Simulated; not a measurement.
# Gap and volume across the zincblende alloy of GaAs and AlAs

Calculated with an electronic-structure code (density functional theory, PAW, plane waves); no spin–orbit coupling unless a column names it. Quasirandom and random supercells of 128 atoms; x is the share of AlAs. The table shows one arrangement for each x. Volume and atoms (shape held) relaxed with PBEsol at the single k point (½, ½, ½); gaps are single points at Γ of the supercell, onto which other points of the small cell's zone fold.

A dash: not run, or no gap in that cell.

```csv
x,volume per atom (Å³),HSE06 gap (eV)
0.125,22.68,1.60
0.188,22.69,–
0.250,22.71,–
0.297,22.71,1.78
0.312,22.71,1.83
0.375,22.73,–
0.625,22.78,–
0.688,22.79,–
0.812,22.81,–
0.938,22.83,–
```

The volume per atom grows only from 22.68 to 22.83 Å³ across the series and never falls, with a plateau at 22.71 Å³ between x = 0.250 and 0.312. Gallium's filled 3d shell screens the nuclear charge poorly and pulls in its valence shell, so it is nearly the same size as aluminium despite lying a period lower. The same effect lowers the Ga 4s level relative to Al 3s. Because the conduction-band edge at Γ is antibonding with strong cation s character, replacing Ga by Al raises it, in line with the widening of the gap from 1.60 to 1.83 eV. The slight expansion would by itself narrow the direct gap, so the increase is chemical rather than a volume effect. The rise from 1.78 to 1.83 eV is steep for so small a change in composition, which suggests that the cation arrangement also contributes. With gaps only on the Ga-rich side, neither the bowing nor the crossover to the indirect gap known for Al-rich alloys can be located.

Cost: 17 of the runs behind this (inputs of 128 atoms) took 6.5 s to 35 min of wall time each (median 12 s), on one NVIDIA GB200 or GB300 GPU, with 8 to 32 threads of Arm Neoverse V2. Among them: PBE single point, 9 s on one NVIDIA GB300 GPU, with 32 threads; HSE06 single point (3 runs), 3 to 3.8 min each on one NVIDIA GB200 or GB300 GPU, with 8 to 32 threads. The times give a sense of scale, and aren't a controlled comparison. The hosts were shared with other jobs. The program was a development build.
